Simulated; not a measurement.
This trial cell of Ge4BC3 was written down by chemical analogy (I-42m, No. 121). Its size is a guess.

```cif
data_structure
_symmetry_space_group_name_H-M 'I-42m'
_symmetry_Int_Tables_number 121
_cell_length_a 4.9000
_cell_length_b 4.9000
_cell_length_c 9.8000
_cell_angle_alpha 90.000
_cell_angle_beta 90.000
_cell_angle_gamma 90.000
_cell_volume 235.30
loop_
_atom_site_label
_atom_site_type_symbol
_atom_site_symmetry_multiplicity
_atom_site_Wyckoff_symbol
_atom_site_fract_x
_atom_site_fract_y
_atom_site_fract_z
_atom_site_occupancy
Ge1 Ge 8 i 0.75000 0.75000 0.37500 1
B1 B 2 a 0.00000 0.00000 0.00000 1
C1 C 2 b 0.50000 0.50000 0.00000 1
C2 C 4 d 0.50000 0.00000 0.25000 1
```

Theory: DFT PBE, scalar-relativistic, plane waves, PAW. Cutoff 420 eV, Gaussian smearing, Γ-centred meshes. Cell and atoms relax first on a coarse mesh, the cell is then made exact in the group found at 0.06 to 0.08 Å, and last on a converged mesh; the steps can't lower the symmetry of their start. No spin polarisation.

A guess keeps its type if space group and coordination stay and the shape of the cell changes little (axis ratios within about 15 %, angles within 6°); the volume may change.

Question: Does it keep its structure type, or change into something else?

Answer: It keeps its type. The symmetry stays I-42m (No. 121). The volume per atom shrinks by 13.2 %, from 14.7 to 12.8 Å³. The shortest distance goes from 2.12 Å (Ge–B and Ge–C) to 2.01 Å (Ge–C). The ratio c/a of the conventional cell changes by a factor of 1.01. Counting neighbours within 15 % of an atom's shortest distance, the start has B 4, C 4, Ge 4 and the end B 4, C 4, Ge 4.

The zero of energy is the elements' standard structures at the same level; no fitted shifts are applied.

Question: At what energy does it end?

Answer: +0.51 eV/atom. The separate elements lie lower, so it is unstable against them.

The last run used a 10×10×10 mesh for its 8-atom cell and Gaussian smearing of 0.10 eV. An odd number of electrons in the primitive cell allows no gap without spin; a larger cell or a magnetic state could open one. The cell is a metal run without spin; a magnetic state may lie lower. The reference form of C is held partly by dispersion forces, which this level lacks. Symmetry constrained the relaxation, so the result can be a saddle point. Another cell of the same search, in P6/mmm, lies 98 meV/atom lower, so this cell isn't the stable form at this level.

Timing: 3 of the runs behind this (PBE cell relaxation; inputs of 8 to 16 atoms) needed 73 s to 3.9 min of wall time each, on one thread of AMD EPYC 7R43 (Zen 3). Launch command: `dft run input.yaml --threads 1 --pin off --max-ram 2560MiB --backend cpu --events-out ev --progress --plain --runs-dir out`. The hosts were shared, and the program was a development build.
